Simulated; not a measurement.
# Strain and the gap of BeSe (h-MgO type)

BeSe, h-MgO type (it has left that coordination), relaxed with r2SCAN. It is hexagonal, P6_3/mmc (No. 194); conventional cell a = 3.668 Å, c = 7.408 Å, 21.58 Å³ an atom. Be is surrounded by 3 Se at 2.12 Å; Se is surrounded by 3 Be at 2.12 Å.

The axes x, y and z are those of this cell:
```yaml
crystal:
  lattice:
    - [3.66776, 0.00000, 0.00000]
    - [-1.83388, 3.17638, 0.00000]
    - [0.00000, 0.00000, 7.40829]
  atoms:
    - { symbol: Be, position: [0.33333, 0.66667, 0.25000] }
    - { symbol: Be, position: [0.66667, 0.33333, 0.75000] }
    - { symbol: Se, position: [0.66667, 0.33333, 0.25000] }
    - { symbol: Se, position: [0.33333, 0.66667, 0.75000] }
```

Unstrained: PBE gives an indirect gap of 3.356 eV, from Γ–K (0.70 of the way from Γ) to k = (1/2, 0, 0.300); the least direct gap is 3.595 eV at k = (0, -1/2, 1/4). With r2SCAN the valence top lies at Γ–K (0.70 of the way from Γ) and the conduction bottom at k = (1/2, 0, 0.300), 3.897 eV higher; the smallest vertical gap, at k = (0, -1/2, 1/4), is 4.138 eV. The HSE06 gap is indirect, 4.311 eV (Γ–K (0.70 of the way from Γ) to k = (1/2, 0, 0.300)), below the direct gap of 4.567 eV at k = (0, -1/2, 1/4). Meshes: PBE 12×12×4, r2SCAN 12×12×4, HSE06 6×6×2. Strains are changes of length per length. After each strain the atoms were relaxed again with r2SCAN within the symmetry that the strain leaves, so tilts or polar shifts that break it weren't tested; points keep the names that they have in the unstrained zone. The cell comes from a prototype generator: it can be a known phase or a hypothetical one. Spin polarisation is off.

Changes of the least gap in eV (an overlap counts as a negative gap):

| strain | volume change (%) | space group | PBE | r2SCAN | HSE06 | energy rise, r2SCAN (meV/atom) |
| --- | --- | --- | --- | --- | --- | --- |
| uniaxial +0.91 % along z | +0.9 | P6_3/mmc | – | +0.020 | +0.024 | 0.1 |
| isotropic -2.43 % on every length | -7.1 | P6_3/mmc | – | -0.070 | -0.082 | 23.1 |

Uniaxial +0.91 % along z, other directions held. HSE06: the gap goes from 4.311 to 4.335 eV (+0.024 eV); the edges go from Γ–K (0.70) → (1/2, 0, 0.300) to (0.229, 0.234, 0) → (0, -1/2, 0.312). Stress change with r2SCAN, compression positive: xx -0.06, yy -0.06, zz -0.10 GPa.

Isotropic -2.43 % on every length. HSE06: the gap goes from 4.311 to 4.229 eV (-0.082 eV); the edges go from Γ–K (0.70) → (1/2, 0, 0.300) to (0.224, 0.229, 0) → (0, -1/2, 0.318). Stress change with r2SCAN, compression positive: xx +7.30, yy +7.30, zz +0.74 GPa.

The runs are scalar-relativistic, without spin-orbit coupling.

Where an edge lies off the special points, it is a point of the mesh or the k point where a search put PBE's edge or least direct gap, reused for the other functionals, whose own edges may lie a little apart.

Coordinates of k points refer to the reciprocal vectors of the primitive cell of the runs.

The meshes of the hybrids are coarse, so their gaps aren't converged to the digits shown.

Run times: 10 timed runs behind this (inputs of 4 atoms) needed 2.8 s to 6.8 min of wall time each (median 35 s), on 2 to 4 threads of Intel Xeon Platinum 8375C (Ice Lake), where recorded. Of these: r2SCAN single point (3 runs), 2.8 to 35 s each on 2 to 4 threads; PBE band structure, 25 s on 2 threads; HSE06 single point (3 runs), 33 s to 6.8 min each on 2 to 4 threads; r2SCAN relaxation, 1.8 min on 2 threads; PBE relaxation, 3.6 min on 2 threads. The times give a sense of scale, and aren't a controlled comparison. Some hosts were shared with other jobs. The program was a development build.
